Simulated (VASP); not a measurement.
# Nb, core levels, initial state: which settings are enough?

Nb, slab, 5 atoms in the cell. PBEsol, core levels, initial state; PAW potentials Nb_sv (PBE set). VASP 6.6.1.

Wanted: core level below the reference within 0.02 eV.

POSCAR:
```
Nb
1.0
    2.8820459413      0.0000000000      0.0000000000
   -0.9606819804      2.7172189717      0.0000000000
    0.0000000000      0.0000000000     24.4127226284
Nb
5
Direct
    0.5000000000      0.5000000000      0.3072168604
    0.0000000000      0.0000000000      0.4036084302
    0.5000000000      0.5000000000      0.5000000000
    0.0000000000      0.0000000000      0.5963915698
    0.5000000000      0.5000000000      0.6927831396
```

The series start from ENCUT (eV): 450; k mesh: 20 × 20 × 1; EDIFF (eV): 1e-7; PREC: Accurate. Each series keeps the choices made before it, and each single choice may use up half of a tolerance.

## ENCUT (eV)

| ENCUT (eV) | Core level below the reference, largest deviation (eV) | SCF iterations |
|---|---|---|
| 300 | 0.109 | 26 |
| 400 | 0.043 | 26 |
| 450 | 0.023 | 28 |
| 550 | 0.009 | 27 |
| 600 | 0.006 | 27 |
| 750 (reference) | 0.000 | 27 |

Chosen: 550, the loosest value from which every tighter one stays within half of the tolerance.

## k mesh

| k mesh | Core level below the reference, largest deviation (eV) | SCF iterations |
|---|---|---|
| 9 × 9 × 1 | 0.019 | 27 |
| 12 × 12 × 1 | 0.017 | 28 |
| 14 × 14 × 1 | 0.013 | 27 |
| 17 × 17 × 1 | 0.009 | 27 |
| 20 × 20 × 1 | 0.015 | 27 |
| 24 × 24 × 1 | 0.007 | 27 |
| 28 × 28 × 1 (reference) | 0.000 | 27 |

Chosen: 24 × 24 × 1.

## EDIFF (eV)

| EDIFF (eV) | Core level below the reference, largest deviation (eV) | SCF iterations |
|---|---|---|
| 0.0001 | 0.002 | 15 |
| 1e-5 | 0.000 | 24 |
| 1e-6 | 0.000 | 26 |
| 1e-7 | 0.001 | 27 |
| 1e-8 (reference) | 0.000 | 28 |

Chosen: 0.0001.

## PREC

| PREC | Core level below the reference, largest deviation (eV) | SCF iterations | Time (s) |
|---|---|---|---|
| Accurate | 0.000 | 15 | 270 |
| Normal | 0.000 | 15 | 149 |

Chosen: Normal, the fastest of those that stay within half of the tolerance.

## All choices together

| Input | Core level below the reference, largest deviation (eV) |
|---|---|
| defaults, on a 17 × 17 × 1 mesh (naive) | 0.122 |
| chosen settings | 0.015 |
| reference settings throughout | 0.000 |

The tolerance is met.

Values of the reference run: Core level below the reference: 192.6, 192.2, 192.2, 192.2, 192.6 eV below the Fermi level.

## The input

INCAR:
```
SYSTEM = Nb
GGA = PS
PREC = Normal
ENCUT = 550
EDIFF = 1E-4
LREAL = .FALSE.
LASPH = .TRUE.
ALGO = Normal
NELM = 120
LWAVE = .FALSE.
LCHARG = .FALSE.
ISMEAR = 0
SIGMA = 0.02
ICORELEVEL = 1
KPAR = 4
```

KPOINTS:
```
Automatic mesh
0
Gamma
  24 24 1
  0 0 0
```

Commands:
```
cat potpaw_PBE.64/Nb_sv/POTCAR > POTCAR
mpirun -np 4 vasp_std > vasp.out
```

Limits: Levels are depths of Nb 3d below the Fermi level.

The chosen input took VASP 6.6.1 149 s on 4 cores (AMD EPYC 9R45 (Zen 5)), a shared host.

## An input that fails: cutoff far too low

It runs to its end, but against the unchanged starting input it is off by 19.139 eV in the core level below the reference.

Changes against the starting input:
```
- ENCUT = 450
+ ENCUT = 120
```
